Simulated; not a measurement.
2 distorted cells of Bi, built from the fcc lattice (four-atom cell). Full-potential LAPW; functional PBE; scalar relativity, no spin–orbit coupling, point nucleus. Sampling: 2×2×2 (shift 0.5, 0.5, 0.5 mesh steps) mesh with 0.15 eV Fermi–Dirac smearing (a coarse mesh, not converged over the zone). In metals such a mesh can move stress, forces and moments by their own size. The run is spin-unpolarised.

Task: Order these from lowest to highest E − TS per atom, as computed on this mesh.
A.
32.67 Å³ an atom
```
CELL_PARAMETERS angstrom
5.09175 -0.03974 0.10404
-0.03974 5.03051 0.20333
0.10404 0.20333 5.11242
ATOMIC_POSITIONS crystal
Bi 0.38886 0.28828 0.92517
Bi 0.39197 0.85701 0.34634
Bi 0.91742 0.33679 0.34835
Bi 0.89816 0.86432 0.87207
```
B.
24.92 Å³ an atom
```
CELL_PARAMETERS angstrom
4.86692 0.05862 -0.03028
0.05862 4.51340 -0.00817
-0.03028 -0.00817 4.53910
ATOMIC_POSITIONS crystal
Bi 0.83179 0.85668 0.82300
Bi 0.82851 0.36268 0.33593
Bi 0.29893 0.84893 0.35081
Bi 0.29699 0.34374 0.85161
```

Result: A (lowest), B (+0.53 eV an atom).

From the lowest up, pressure and r.m.s. force: 3.0 GPa, 0.45 eV/Å; 27.1 GPa, 1.31 eV/Å.
